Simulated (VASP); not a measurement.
# PtSe2 in VASP: further runs

The runs below take PtSe2 through single point, with PBE, r2SCAN.

Everything below comes from runs of VASP 6.6.1. Logs are shortened: lines on timing, memory, paths and dates and some standing lists are left out, and cuts for length are marked.

### 1 The slab as given

The cell holds a slab with vacuum, 3 atoms: a = 3.601 Å, b = 3.601 Å, c = 30.529 Å, α = 90.00°, β = 90.00°, γ = 120.00°.

The cell was built by a generator and needn't be a form met in nature.

### 2 Single point, PBE

Contents of INCAR:

```
SYSTEM = PtSe2
PREC     = Accurate       ! precision mode
ENCUT    = 520            ! plane-wave cutoff, eV
EDIFF    = 1E-6           ! SCF threshold, eV
ISMEAR   = -1             ! smearing method
SIGMA    = 0.02           ! smearing width, eV
LREAL    = .False.        ! projectors in reciprocal space
LASPH    = .True.         ! aspherical terms in the spheres
NELM     = 100            ! most SCF steps
ALGO     = Normal         ! electronic algorithm
ISIF     = 2              ! what is computed and relaxed
LWAVE    = .False.        ! write WAVECAR
LCHARG   = .False.        ! write CHGCAR
LDIPOL   = .True.       
IDIPOL   = 3            
DIPOL    = 0.5 0.5 0.295
GGA      = PE             ! functional
NBANDS   = 18             ! bands
```

Contents of KPOINTS:

```
Automatic mesh
0
Gamma
  6 6 1
  0 0 0
```

Contents of POSCAR:

```
PtSe2
1.0
    3.6014521814      0.0000000000      0.0000000000
   -1.8007260907      3.1189490796      0.0000000000
    0.0000000000      0.0000000000     30.5287335184
Pt Se
1 2
Direct
    0.3333333333      0.6666666667      0.2948042373
    0.6666666667      0.3333333333      0.3430445846
    0.6666666667      0.3333333333      0.2465638900
```

Potentials or basis: VASP PAW PBE potentials, release 64 (Pt, Se).

Run with:

```bash
> cat potpaw_PBE.64/Pt/POTCAR potpaw_PBE.64/Se/POTCAR > POTCAR
> mpirun -np 1 vasp_std > vasp.out
```

OUTCAR:

```text
SYSTEM = PtSe2
   PREC = Accurate
   ENCUT = 520
   EDIFF = 1E-6
   ISMEAR = -1
   LREAL = .False.
   LASPH = .True.
   NELM = 100
   ISIF = 2
   GGA = PE

 ion  position               nearest neighbor table
   1  0.333  0.667  0.295-   2 2.55   3 2.55   2 2.55   3 2.55   2 2.55   3 2.55
   2  0.667  0.333  0.343-   1 2.55   1 2.55   1 2.55
   3  0.667  0.333  0.247-   1 2.55   1 2.55   1 2.55

  LATTYP: Found a hexagonal cell.
 ALAT       =     3.6014521814
 C/A-ratio  =     8.4767843583

  Lattice vectors:

 A1 = (   3.6014521814,   0.0000000000,   0.0000000000)
 A2 = (  -1.8007260907,   3.1189490796,   0.0000000000)
 A3 = (   0.0000000000,   0.0000000000,  30.5287335184)

Analysis of symmetry for initial positions (statically):
=====================================================================
 Subroutine PRICEL returns:
 Original cell was already a primitive cell.

 Routine SETGRP: Setting up the symmetry group for a
 hexagonal supercell.

 Subroutine GETGRP returns: Found 12 space group operations
 (whereof  6 operations were pure point group operations)
 out of a pool of 24 trial point group operations.

The static configuration has the point symmetry C_3v.
 The point group associated with its full space group is D_3h.

Analysis of symmetry for dynamics (positions and initial velocities):
=====================================================================
 Subroutine PRICEL returns:
 Original cell was already a primitive cell.

 Routine SETGRP: Setting up the symmetry group for a
 hexagonal supercell.

 Subroutine GETGRP returns: Found 12 space group operations
 (whereof  6 operations were pure point group operations)
 out of a pool of 24 trial point group operations.

The dynamic configuration has the point symmetry C_3v.
 The point group associated with its full space group is D_3h.

 Subroutine INISYM returns: Found 12 space group operations
 (whereof  6 operations are pure point group operations),
 and found     1 'primitive' translations

----------------------------------------------------------------------------------------

                                     Primitive cell

  volume of cell :     342.9215

  direct lattice vectors                    reciprocal lattice vectors
     3.601452181  0.000000000  0.000000000     0.277665772  0.160310408  0.000000000
    -1.800726091  3.118949080  0.000000000     0.000000000  0.320620816  0.000000000
     0.000000000  0.000000000 30.528733518     0.000000000  0.000000000  0.032756026

  length of vectors
     3.601452181  3.601452181 30.528733518     0.320620816  0.320620816  0.032756026

  position of ions in fractional coordinates (direct lattice)
     0.333333333  0.666666667  0.294804237
     0.666666667  0.333333333  0.343044585
     0.666666667  0.333333333  0.246563890

  ion indices of the primitive-cell ions
   primitive index   ion index
                 1           1
                 2           2
                 3           3

----------------------------------------------------------------------------------------

 KPOINTS: Automatic mesh

Automatic generation of k-mesh.
 Grid dimensions read from file:
 generate k-points for:    6    6    1

 Generating k-lattice:

  Cartesian coordinates                     Fractional coordinates (reciprocal lattice)
     0.046277629  0.026718401  0.000000000     0.166666667  0.000000000  0.000000000
     0.000000000  0.053436803  0.000000000     0.000000000  0.166666667  0.000000000
     0.000000000  0.000000000  0.032756026     0.000000000  0.000000000  1.000000000

  Length of vectors
     0.053436803  0.053436803  0.032756026

  Shift w.r.t. Gamma in fractional coordinates (k-lattice)
     0.000000000  0.000000000  0.000000000

 Subroutine IBZKPT returns following result:
 ===========================================

 Found      7 irreducible k-points:

 Following reciprocal coordinates:
            Coordinates               Weight
  0.000000  0.000000  0.000000      1.000000
  0.166667 -0.000000  0.000000      6.000000
  0.333333 -0.000000  0.000000      6.000000
  0.500000  0.000000  0.000000      3.000000
  0.166667  0.166667  0.000000      6.000000
  0.333333  0.166667  0.000000     12.000000
  0.333333  0.333333  0.000000      2.000000
   k-points           NKPTS =      7   k-points in BZ     NKDIM =      7   number of bands    NBANDS=     18
   number of dos      NEDOS =    301   number of ions     NIONS =      3
   total plane-waves  NPLWV = 188160
   dimension x,y,z NGX =    28 NGY =   28 NGZ =  240
   dimension x,y,z NGXF=    56 NGYF=   56 NGZF=  480
   ions per type =               1   2
   NGX,Y,Z   is equivalent  to a cutoff of  12.93, 12.93, 13.07 a.u.
   NGXF,Y,Z  is equivalent  to a cutoff of  25.85, 25.85, 26.14 a.u.
 SYSTEM =  PtSe2
   PREC   = accura    normal or accurate (medium, high low for compatibility)
   ISTART =      0    job   : 0-new  1-cont  2-samecut
   ICHARG =      2    charge: 1-file 2-atom 10-const
   ISPIN  =      1    spin polarized calculation?
   LNONCOLLINEAR =      F non collinear calculations
   LSORBIT =      F    spin-orbit coupling
   LASPH  =      T    aspherical Exc in radial PAW
   ENCUT  =  520.0 eV  38.22 Ry    6.18 a.u.   6.70  6.70 56.76*2*pi/ulx,y,z
   NELM   =    100;   NELMIN=  2; NELMDL= -5     # of ELM steps
   EDIFF  = 0.1E-05   stopping-criterion for ELM
   LREAL  =      F    real-space projection
   EDIFFG = 0.1E-04   stopping-criterion for IOM
   NSW    =      0    number of steps for IOM
   IBRION =     -1    ionic relax: 0-MD 1-quasi-New 2-CG
   NFREE  =      0    steps in history (QN), initial steepest desc. (CG)
   ISIF   =      2    stress and relaxation
   ISYM   =      2    0-nonsym 1-usesym 2-fastsym
   POTIM  = 0.5000    time-step for ionic-motion
   TEBEG  =    0.0;   TEEND  =   0.0 temperature during run
   PSTRESS=    0.0 pullay stress
   NELECT =      22.0000    total number of electrons
   NUPDOWN=      -1.0000    fix difference up-down
   EMIN   =  10.00;   EMAX   =-10.00  energy-range for DOS
   EFERMI =   0.00;   METHOD = LEGACY
   ISMEAR =    -1;   SIGMA  =   0.02  broadening in eV -4-tet -1-fermi 0-gaus
   EFERMI_NEDOS =   21; number of points for ismear=-14 and -15
   IALGO  =     38    algorithm
   IMIX   =      4    mixing-type and parameters
     AMIX     =   0.40;   BMIX     =  1.00
     AMIX_MAG =   1.60;   BMIX_MAG =  1.00
  volume/ion in A,a.u.               =     114.31       771.38
  Fermi-wavevector in a.u.,A,eV,Ry     =   0.655366  1.238463  5.843771  0.429505
  Thomas-Fermi vector in A             =   1.726219
   LORBIT       =      0    0 simple, 1 ext, 2 COOP (PROOUT), +10 PAW based schemes
   GGA     = PE    functional components
   LHFCALC =     F    Hartree Fock is set to
   AEXX    =    0.0000 exact exchange contribution
   IVDW    =     0    specifies the selected vdW correction
   LEPSILON=     F    determine dielectric tensor
   LRPA    =     F    only Hartree local field effects (RPA)
 non-spin polarized calculation
  energy-cutoff  :      520.00
  volume of cell :      342.92
 maximum number of plane-waves:      9293
 NGX is ok and might be reduce to    28
   NGX = 13   NGY = 13   NGZ =113

 dipolmoment           0.000000      0.000000     -0.000000 electrons x Angstroem

 number of electron      22.0000002 magnetization

 dipolmoment           0.000000      0.000000      0.000001 electrons x Angstroem

 Free energy of the ion-electron system (eV)
  ---------------------------------------------------
  ext. energy  EPLUGINS =         0.00000000
  ---------------------------------------------------
  free energy    TOTEN  =       -12.92732472 eV

  energy without entropy =      -12.91728007  energy(sigma->0) =      -12.92230240

 E-fermi :  -2.8593     XC(G=0):  -2.3776

 val. band max:       -2.8743712489   @ k =   0.1667   0.1667   0.0000
 cond. band min:      -2.4873772530   @ k =   0.1667  -0.0000   0.0000
 fundamental gap:      0.3869939959
 Fermi energy:        -2.8592817010

 k-point     1 :       0.0000    0.0000    0.0000
  band No.  band energies     occupation
      1     -17.9147      2.00000
      2     -16.2794      2.00000
      3      -9.1905      2.00000
      4      -7.7135      2.00000
      5      -7.7135      2.00000
      6      -7.0961      2.00000
[... 10 lines left out ...]
     17       2.0622      0.00000
     18       2.3312      0.00000

 k-point     2 :       0.1667   -0.0000    0.0000
  band No.  band energies     occupation
      1     -17.6635      2.00000
      2     -16.1644      2.00000
      3      -8.9103      2.00000
      4      -8.1074      2.00000
      5      -7.4463      2.00000
      6      -7.3434      2.00000
[... 10 lines left out ...]
     17       2.4827      0.00000
     18       2.7760      0.00000

 k-point     3 :       0.3333   -0.0000    0.0000
  band No.  band energies     occupation
      1     -17.0899      2.00000
      2     -15.9129      2.00000
      3      -9.1104      2.00000
      4      -8.1007      2.00000
      5      -7.7994      2.00000
      6      -7.7301      2.00000
[... 10 lines left out ...]
     17       3.6346      0.00000
     18       3.8901      0.00000

 k-point     4 :       0.5000    0.0000    0.0000
  band No.  band energies     occupation
      1     -16.7533      2.00000
      2     -15.7740      2.00000
      3      -9.5279      2.00000
      4      -8.0503      2.00000
      5      -8.0156      2.00000
      6      -7.9067      2.00000
[... 10 lines left out ...]
     17       4.2473      0.00000
     18       4.9470      0.00000

 k-point     5 :       0.1667    0.1667    0.0000
  band No.  band energies     occupation
      1     -17.2461      2.00000
      2     -15.9783      2.00000
      3      -8.8078      2.00000
      4      -8.2662      2.00000
      5      -7.9289      2.00000
      6      -7.3801      2.00000
[... 10 lines left out ...]
     17       3.3014      0.00000
     18       3.6061      0.00000

 k-point     6 :       0.3333    0.1667    0.0000
  band No.  band energies     occupation
      1     -16.7642      2.00000
      2     -15.7714      2.00000
      3      -9.2010      2.00000
      4      -8.5554      2.00000
      5      -7.9430      2.00000
      6      -7.2137      2.00000
[... 10 lines left out ...]
     17       4.0700      0.00000
     18       4.8400      0.00000

 k-point     7 :       0.3333    0.3333    0.0000
  band No.  band energies     occupation
      1     -16.5952      2.00000
      2     -15.6942      2.00000
      3      -8.9258      2.00000
      4      -8.8914      2.00000
      5      -7.6977      2.00000
      6      -7.5593      2.00000
[... 10 lines left out ...]
     17       5.6580      0.00000
     18       5.7002      0.00000

------------------------ aborting loop because EDIFF is reached ----------------------------------------

 vacuum level on the upper side and lower side of the slab       (xc-potential included)        -0.007        -0.008

  FORCE on cell =-STRESS in cart. coord.  units (eV):
  Direction    XX          YY          ZZ          XY          YZ          ZX
  --------------------------------------------------------------------------------------
  -------------------------------------------------------------------------------------
  Total        0.8543756      0.8543756      0.7625586      0.0000000      0.0000000     -0.0000000
  in kB        3.9917625      3.9917625      3.5627804      0.0000000      0.0000000     -0.0000000
  external PRESSURE =       3.8487685 kB  Pullay stress =       0.0000000 kB

 VOLUME and BASIS-vectors are now :
 -----------------------------------------------------------------------------
  energy-cutoff  :      520.00
  volume of cell :      342.92
      direct lattice vectors                 reciprocal lattice vectors
     3.601452181  0.000000000  0.000000000     0.277665772  0.160310408  0.000000000
    -1.800726091  3.118949080  0.000000000     0.000000000  0.320620816  0.000000000
     0.000000000  0.000000000 30.528733518     0.000000000  0.000000000  0.032756026

 POSITION                                       TOTAL-FORCE (eV/Angst)
 -----------------------------------------------------------------------------------
     -0.00000      2.07930      9.00000         0.000000      0.000000      0.000000
      1.80073      1.03965     10.47272        -0.000000     -0.000000      0.263427
      1.80073      1.03965      7.52728        -0.000000     -0.000000     -0.263427
 -----------------------------------------------------------------------------------
    total drift:                               -0.000000      0.000000      0.000011

  FREE ENERGIE OF THE ION-ELECTRON SYSTEM (eV)
  ---------------------------------------------------
  free  energy   TOTEN  =       -12.9273247246 eV

  energy  without entropy=      -12.9172800737  energy(sigma->0) =      -12.92230240

 vacuum level on the upper side and lower side of the slab         1.968         1.968
```

Wall time 1.9 min (1 thread of Intel Xeon Platinum 8488C (Sapphire Rapids), shared host); peak memory 0.44 GiB.

Results:

```
Free energy            : -12.9273 eV
Largest force          : 0.263 eV/Å
Band gap on the k mesh : none (metal or under the smearing width)
```

Forces on the atoms (eV/Å):
```
Pt   0.000  0.000  0.000
Se   0.000  0.000  0.263
Se   0.000  0.000 -0.263
```

### 3 Single point, r2SCAN

POSCAR is that of step 2.

Contents of INCAR.step1:

```
SYSTEM = PtSe2
PREC = Accurate
ENCUT = 520
ISMEAR = -1
SIGMA = 0.02
LREAL = .False.
LASPH = .True.
NELM = 100
LDIPOL = .True.
IDIPOL = 3
DIPOL = 0.5 0.5 0.295
NBANDS = 18
GGA = PE
ALGO = Normal
EDIFF = 1E-4
LWAVE = .True.
LCHARG = .False.
```

Contents of INCAR.step2:

```
SYSTEM = PtSe2
PREC = Accurate
ENCUT = 520
EDIFF = 1E-6
ISMEAR = -1
SIGMA = 0.02
LREAL = .False.
LASPH = .True.
NELM = 100
ALGO = Normal
ISIF = 2
LWAVE = .False.
LCHARG = .False.
LDIPOL = .True.
IDIPOL = 3
DIPOL = 0.5 0.5 0.295
METAGGA = R2SCAN
LMIXTAU = .True.
NBANDS = 18
ISTART = 1
```

KPOINTS is that of step 2.

Potentials or basis: VASP PAW PBE potentials, release 64 (Pt, Se).

Run with:

```bash
> cat potpaw_PBE.64/Pt/POTCAR potpaw_PBE.64/Se/POTCAR > POTCAR
> cp INCAR.step1 INCAR
> mpirun -np 1 vasp_std > vasp.out
> cp INCAR.step2 INCAR
> mpirun -np 1 vasp_std > vasp.out
```

Run time: 4.3 min. Hardware: 1 thread of Intel Xeon Platinum 8488C (Sapphire Rapids), shared host; peak memory 0.5 GiB.

It converged, with:

| Quantity | Value |
| --- | --- |
| Free energy | -79.9018 eV |
| Largest force | 0.072 eV/Å |
| Band gap on the k mesh | none (metal or under the smearing width) |

Forces in eV/Å, atoms in the order of the input:
```
Pt   0.000  0.000  0.000
Se   0.000  0.000  0.072
Se   0.000  0.000 -0.072
```

Levels at points of the mesh, in eV from the Fermi level:
```
           k point  band 7  band 8  band 9  band 10  band 11  band 12  band 13  band 14  band 15  band 16
(0.00, 0.00, 0.00)   -4.47   -2.70   -1.61     0.67     0.67     0.89     0.89     3.24     4.83     4.85
(0.50, 0.00, 0.00)   -3.62   -3.09   -2.78    -2.13    -1.61     1.23     1.51     3.44     6.36     6.58
```

Caveat: the PAW data sets were made with another functional, which shifts forces and pressure a little.
